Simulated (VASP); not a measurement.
# CdTe: convergence, Born charge from the Berry-phase polarisation

CdTe, F-43m (no. 216), 2 atoms in the cell. PBE, Born charge from Berry-phase polarisation; PAW potentials Te, Cd (PBE set). VASP 6.6.1.

Wanted: Born charge by displacement within 0.02 e.

Geometry: relaxed with this functional.

The series start from k mesh: 6x6x6; Displacement (Å): 0.02; Plane-wave cutoff (eV): 360; SCF threshold (eV): 1e-7; Precision mode: Accurate. Each series keeps the choices made before it, and each single choice may use up half of a tolerance. Times cover all steps of a run.

## k mesh

| k mesh | Born charge by displacement (e) | Time (s) |
|---|---|---|
| 2x2x2 | -2.715 | 9.5 |
| 4x4x4 | -2.379 | 25 |
| 6x6x6 | -2.331 | 61 |
| 8x8x8 | -2.316 | 129 |
| 10x10x10 (reference) | -2.310 | 196 |

Chosen: 8x8x8, the loosest value from which every tighter one stays within half of the tolerance.

## Displacement (Å)

| Displacement (Å) | Born charge by displacement (e) |
|---|---|
| 0.02 | -2.316 |
| 0.005 | -2.316 |
| 0.05 | -2.317 |
| 0.1 | -2.320 |

Chosen: 0.02.

## Plane-wave cutoff (eV)

| Plane-wave cutoff (eV) | Born charge by displacement (e) | Time (s) |
|---|---|---|
| 220 | -2.332 | 51 |
| 280 | -2.317 | 94 |
| 320 | -2.317 | 95 |
| 360 | -2.316 | 129 |
| 440 (reference) | -2.315 | 86 |

Chosen: 280.

## SCF threshold (eV)

| SCF threshold (eV) | Born charge by displacement (e) | Time (s) |
|---|---|---|
| 1e-6 | -2.317 | 83 |
| 1e-7 | -2.317 | 94 |
| 1e-8 (reference) | -2.317 | 93 |

Chosen: 1e-6.

## Precision mode

| Precision mode | Born charge by displacement (e) | Time (s) |
|---|---|---|
| Accurate | -2.317 | 83 |
| Normal | -2.317 | 45 |
| Single | -2.317 | 84 |

Chosen: Normal, the fastest of those that stay within half of the tolerance.

## All choices together

| Input | Born charge by displacement (e) | Time (s) |
|---|---|---|
| program defaults, k mesh 4x4x4 (naive) | no result | 4.8 |
| chosen settings | -2.317 | 45 |
| reference settings throughout | -2.309 | 153 |

The tolerance is met.

## The input

INCAR:
```
ALGO = Normal
DIPOL = 0.127 0.213 0.319
EDIFF = 1E-6
ENCUT = 280
GGA = PE
ISMEAR = 0
KPAR = 1
LASPH = T
LCALCPOL = T
LCHARG = F
LREAL = F
LWAVE = F
NELM = 120
PREC = Normal
SIGMA = 0.02
```

KPOINTS:
```
Automatic mesh
0
Gamma
  8 8 8
  0 0 0
```

POSCAR.step1:
```
CdTe
 1.0000000000000000
     0.0000000000000000    3.3123591529663194    3.3123591529663194
     3.3123591529663194    0.0000000000000000    3.3123591529663194
     3.3123591529663194    3.3123591529663194   -0.0000000000000000
 Te  Cd
   1   1
Direct
  0.7469810037081744  0.7469810037081744  0.7530189962918256
  0.0000000000000000  0.0000000000000000 -0.0000000000000000
```

POSCAR.step2:
```
CdTe
 1.0000000000000000
     0.0000000000000000    3.3123591529663194    3.3123591529663194
     3.3123591529663194    0.0000000000000000    3.3123591529663194
     3.3123591529663194    3.3123591529663194   -0.0000000000000000
 Te  Cd
   1   1
Direct
  0.7530189962918256  0.7530189962918256  0.7469810037081744
  0.0000000000000000  0.0000000000000000 -0.0000000000000000
```

Commands (each step's output is kept before the next begins):
```
cat potpaw_PBE.64/Te/POTCAR potpaw_PBE.64/Cd/POTCAR > POTCAR
cp POSCAR.step1 POSCAR
mpirun -np 2 vasp_std > vasp.out
rm WAVECAR CHG
cp POSCAR.step2 POSCAR
mpirun -np 2 vasp_std > vasp.out
```

Limits: the cell was relaxed beforehand at a higher cutoff and on a dense mesh; whether these settings would do for relaxing it wasn't tried.

The chosen input took VASP 6.6.1 45 s on 2 cores (Intel Xeon Platinum 8259CL @ 2.50GHz (Skylake/Cascade Lake)), a shared host.

## An input that fails: a move of 0.00002 Å

It runs to its end, but against the unchanged starting input it is off by 8.081 e in the Born charge by displacement.

Displacement (Å): 0.02 becomes 2e-5.

Changes against the starting input:
```
(POSCAR.step1)
-  0.7469810037081744  0.7469810037081744  0.7530189962918256
+  0.7499969810037082  0.7499969810037082  0.7500030189962918
(POSCAR.step2)
-  0.7530189962918256  0.7530189962918256  0.7469810037081744
+  0.7500030189962918  0.7500030189962918  0.7499969810037082
```
